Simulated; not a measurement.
# Ca started on a Li site and Ca started on a Li site, 8.78 Å apart on the ideal sites in rocksalt LiCl, 64 atoms, charge 0

All numbers come from an electronic-structure code (PAW, plane waves, no spin–orbit coupling) at the single k point (¼, ¼, ¼) without its symmetry partners. The atoms were relaxed with PBEsol in a fixed cell; other functionals are single points on those atoms unless said otherwise. The valence top and gap of the host come from its small cell on a dense mesh, with the band extrema sought between the mesh points, lined up by the mean potential, PBEsol gap 6.34 eV, r²SCAN gap 7.46 eV.

Cell: a = 10.133 Å, b = 10.133 Å, c = 10.133 Å, α = 90.00°, β = 90.00°, γ = 90.00°.

Nearest atoms after relaxation, from the placed atom (for vacancies from the middle of the vacant sites): Cl at 2.68 Å, Cl at 2.68 Å, Cl at 2.68 Å, Cl at 2.68 Å, Cl at 2.69 Å, Cl at 2.69 Å, Li at 3.56 Å, Li at 3.57 Å.

Chemical potentials μ are those of reference phases of the elements at zero temperature by the same functional (the usual solids, diamond for C, grey Sn, and the molecules H2, N2, O2, F2, Cl2, Br2 and S8).

```
functional  E(defect) − E(host) − Σ nμ + q·E_VBM (eV)  monopole (eV)  alignment (eV)  formation energy at E_F = VBM (eV)  moment (μB)              wall time, shared host
    PBEsol                                       4.59           0.00            0.00                                4.59  0 (no spin)  7.5 s on NVIDIA GB300 (relaxation)
    r²SCAN                                       5.51           0.00            0.00                                5.51  0 (no spin)               5.4 s on NVIDIA GB300
```

r²SCAN one-electron levels near the gap (the ten most localised at most), from the host's valence top:

| level (eV) | spin | filling | atoms sharing it | element of the atom with most weight |
| --- | --- | --- | --- | --- |
| 7.51 | both | 2.00 | 12.5 | Ca |
| 7.69 | both | 0.00 | 9.9 | Ca |
| 7.71 | both | 0.00 | 8.6 | Ca |
| 7.71 | both | 0.00 | 8.7 | Ca |

The charge may sit partly in a band of the host, at the cell's one k point and not at the band edge; then the formation energy is too high and the charge correction doesn't apply as it stands.

The runs had no spin polarisation though PBEsol leaves holes or close levels at the Fermi level; a state of higher spin may be lower.

All elements are taken at their own reference at once; growth conditions shift these energies, within the limits that competing phases set.

One k point and a cell of this size can leave errors of several tenths of an eV in such numbers.
